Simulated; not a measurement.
## Calculated XPS core lines for CsCdBr3

Cell: a refined structure from the COD, its atoms then relaxed with PBE in this cell, repeated to a supercell; a hole's nearest image is 7.7 Å away.

Space group P6_3mc (No. 186); a = 7.7281, c = 6.7420 Å, γ = 120.00°.

```csv
site,Wyckoff,site symmetry,x,y,z
Cs1,2b,3m.,0.3333,0.6667,0.3677
Cd5,2a,3m.,0.0000,0.0000,0.6185
Br9,6c,.m.,0.8331,0.6662,0.3685
```

One atom of each set is listed; the run and its k-mesh use a cell of 20 atoms with edges of 7.73, 7.73, 13.48 Å.

The numbers come from a DFT calculation (PBE, plane waves and PAW, scalar-relativistic, 420 eV cutoff, Γ-centred 3×3×2 k-points, fixed occupations).

Each value is a total-energy difference between the cell with one core hole and the ground state (ΔSCF), counted from the top of the valence band. The cell with the hole is spin-polarised, as the shell with the hole is left with one unpaired spin. The periodic images are corrected with the calculated ε∞ = 3.39, 3.39, 3.57.

(1) Give the Cs 3d, Cd 3d, Br 3d lines of each distinct site.

The program doubts some values: the potential far from the hole hasn't levelled off; the cell is too small to check the potential alignment. Absolute PBE values can be off by an eV or more, and the 3d and 4f lines of heavy atoms by several eV. Multiplets, satellites and widths aren't calculated.

Answers

(1) 

```
 line  atom                first shell  E_B (eV)  j = l + ½ / j = l − ½ (eV)
Cs 3d     1       12 Br at 3.86–4.04 Å     723.4               717.9 / 731.8
Cd 3d     5             6 Br at 2.80 Å     403.6               400.9 / 407.6
Br 3d     9  2 Cd at 2.80 Å, angle 74°      67.1                 66.7 / 67.7
```

For p, d and f shells E_B is the weighted mean of the two lines, whose splitting comes from the free atom's Dirac orbitals.

Run time: the run behind this (20 atoms in its input) took 9.3 min of wall time on one thread of Arm Neoverse V2, with a peak memory of 1.7 GiB. The command was `dft run input.yaml --threads 1 --pin off --max-ram 3072MiB --backend cpu --events-out ev --progress --plain --runs-dir out`. The host was shared with other jobs. The program was a development build.
